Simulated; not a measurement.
## SiGe₃O₈: rattling a relaxed structure

It was reached by relaxing an invented guess, and it needn't be the stable form of this composition.

All numbers below come from an electronic-structure code, DFT PBE, scalar-relativistic, plane waves, PAW. Plane waves to 420 eV, a k mesh through Γ of 6×6×4 on the computed 12-atom cell and Gaussian smearing (0.02 eV); no spin polarisation.

The cell below (12 atoms, space group P-4 (No. 81)) is relaxed within its symmetry.

```
CELL_PARAMETERS angstrom
5.07250 0.00000 0.00000
0.00000 5.07250 0.00000
0.00000 0.00000 7.58749
ATOMIC_POSITIONS crystal
Si 0.50000 0.50000 0.00000
Ge 0.50000 0.00000 0.75723
Ge 0.00000 0.50000 0.24277
Ge 0.00000 0.00000 0.50000
O 0.24895 0.85313 0.62942
O 0.73925 0.36954 0.11651
O 0.85313 0.75105 0.37058
O 0.36954 0.26075 0.88349
O 0.14687 0.24895 0.37058
O 0.63046 0.73925 0.88349
O 0.75105 0.14687 0.62942
O 0.26075 0.63046 0.11651
```

For the test it was strained at random (σ = 1.5 % a component), the atoms were moved at random (σ = 0.10 Å), and all was relaxed again on a coarse 4×4×2 mesh (in the run’s order of axes) with 0.10 eV smearing, with no symmetry imposed.

Task: What happens?

Result: It returns, within 1 meV/atom of the unmoved cell on that mesh and with the same symmetry when read at 0.1 Å (P1 at 0.01 Å, so small strains and shifts remain). So it is stable against the distortions that fit this cell and that this random move excites. Modes that don't fit the cell aren't tested.

Wall-clock times with 12 atoms in the input, where recorded: PBE single point, 13 s; PBE cell relaxation (2 runs), 3.5 to 3.8 min each. They ran on one thread of Intel Xeon at 2.7 GHz. Launch command: `dft run input.yaml --threads 1 --pin off --max-ram 2560MiB --backend cpu --events-out ev --progress --plain --runs-dir out`. The times give a sense of scale, and aren't a controlled comparison. The hosts were shared, so the times are rough. The program was a development build.
